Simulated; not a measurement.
Computed with an electronic-structure code, DFT PBE, scalar-relativistic, plane waves, PAW. Settings: cutoff 420 eV, Γ-centred meshes spaced at most about 0.3 Å⁻¹ (2π included), Gaussian smearing. No spin polarisation.

Each guess is relaxed in cell and atoms at zero pressure, on a coarse mesh first where it starts far from rest and then on a converged one. The steps can't lower the symmetry of the start, but it can rise. Energies are static (0 K, no zero-point motion).

Two unrelaxed guesses for SiGe₃C₄:

Guess 1.

Space group P-4m2 (No. 115). a = 3.529 Å, b = 3.529 Å, c = 9.981 Å, α = 90.00°, β = 90.00°, γ = 90.00°
| atom | site | symmetry | x | y | z |
| --- | --- | --- | --- | --- | --- |
| Si | 1a | -4m2 | 0.0000 | 0.0000 | 0.0000 |
| Ge | 2f | 2mm. | 0.5000 | 0.5000 | 0.2500 |
| Ge | 1d | -4m2 | 0.0000 | 0.0000 | 0.5000 |
| C | 2g | 2mm. | 0.5000 | 0.0000 | 0.6250 |
| C | 2g | 2mm. | 0.0000 | 0.5000 | 0.8750 |

Guess 2.

Space group P-4m2 (No. 115). a = 3.529 Å, b = 3.529 Å, c = 9.981 Å, α = 90.00°, β = 90.00°, γ = 90.00°
```csv
atom,site,symmetry,x,y,z
Si,1d,-4m2,0.0000,0.0000,0.5000
Ge,1a,-4m2,0.0000,0.0000,0.0000
Ge,2f,2mm.,0.5000,0.5000,0.2500
C,2g,2mm.,0.5000,0.0000,0.3750
C,2g,2mm.,0.5000,0.0000,0.8750
```

Task: Where do they end, and which end is lower?

Result: Both fall into one structure. Guess 1: P-4m2 at 15.5 Å³/atom → P-4m2 at 11.8 Å³/atom; Guess 2: P-4m2 at 15.5 Å³/atom → P-4m2 at 11.8 Å³/atom. Conventional cell: a = 3.218 Å, c = 9.093 Å. Si is surrounded by 4 C at 1.92 Å; around Ge on a site of symmetry -4m2 lie 4 C at 1.98 Å; Ge on a site of symmetry 2mm has 4 C at 1.98–1.99 Å; C on its first site is surrounded by 2 Si at 1.92 Å and 2 Ge at 1.99 Å; 1 more site not described.

Space group P-4m2 (No. 115). a = 3.218 Å, b = 3.218 Å, c = 9.093 Å, α = 90.00°, β = 90.00°, γ = 90.00°
| atom | site | symmetry | x | y | z |
| --- | --- | --- | --- | --- | --- |
| Si | 1d | -4m2 | 0.0000 | 0.0000 | 0.5000 |
| Ge | 1a | -4m2 | 0.0000 | 0.0000 | 0.0000 |
| Ge | 2f | 2mm. | 0.5000 | 0.5000 | 0.2555 |
| C | 2g | 2mm. | 0.5000 | 0.0000 | 0.3849 |
| C | 2g | 2mm. | 0.5000 | 0.0000 | 0.8724 |

Ends held by symmetry can be saddle points. This end isn't the lowest form computed: that has Si and Ge ordered on zinc blende sites, space group I-42m (No. 121) and lies 7 meV/atom below it. Even the lowest of the cells shown lies +0.29 eV/atom against the elements. Some structure types and database cells were kept out of the candidates from the start, so a known form may be missing.
